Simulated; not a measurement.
**CaTiO3, a known structure type with other elements, at an estimated volume**

```
Ca Ti O
1.0
     3.96497    0.00000    3.96497
     0.00000    3.96497    0.00000
     3.96497    0.00000   -3.96497
Ca Ti O
2 2 6
Direct
  0.00000 0.00000 0.00000
  0.50000 0.00000 0.50000
  0.00000 0.50000 0.50000
  0.50000 0.50000 0.00000
  0.25000 0.50000 0.25000
  0.75000 0.50000 0.75000
  0.25000 0.50000 0.75000
  0.75000 0.50000 0.25000
  0.00000 0.00000 0.50000
  0.50000 0.00000 0.00000
```

Single point with r2SCAN, collinear spin. Cutoff 500 eV, PAW datasets, 4×6×4 Γ-centred k mesh, fermi-dirac filling (width 0.1 eV).

The state carries no moments; the state need not be the lowest.

Q: Is it stable against the elements?

A: -3.33 eV an atom against the elements' usual phases (free molecules for gases, crystals otherwise, with no correction for O₂ or N₂), so it is bound against them; other compounds may still compete. Relaxing would lower it.

Q: What is the character of the valence top and the conduction bottom?

A: Within 0.7 eV of the edges, the states project mainly on O p (98 %) below the gap and on Ti d (91 %) above it.

Q: Describe some of the short contacts.

A: Ti–O at 1.98 Å: least valence density 0.66 e/Å³ and ELF 0.20 there. Ca–O at 2.80 Å: least valence density 0.10 e/Å³ and ELF 0.03 there, a closed-shell (ionic or weak) contact. These are pseudo-fields; inside the PAW spheres they differ from the all-electron ones.

Q: What is the band gap?

A: The gap is 2.13 eV, indirect or between spins (the least direct gap found is 2.21 eV).

Origin: a known structure type with other elements, at an estimated volume, so it need not be a known compound. Caveats: the input typed no starting moments.

The run behind this (10 atoms in its input) took 60 s on 2 threads (processor not recorded). The program was a development build.
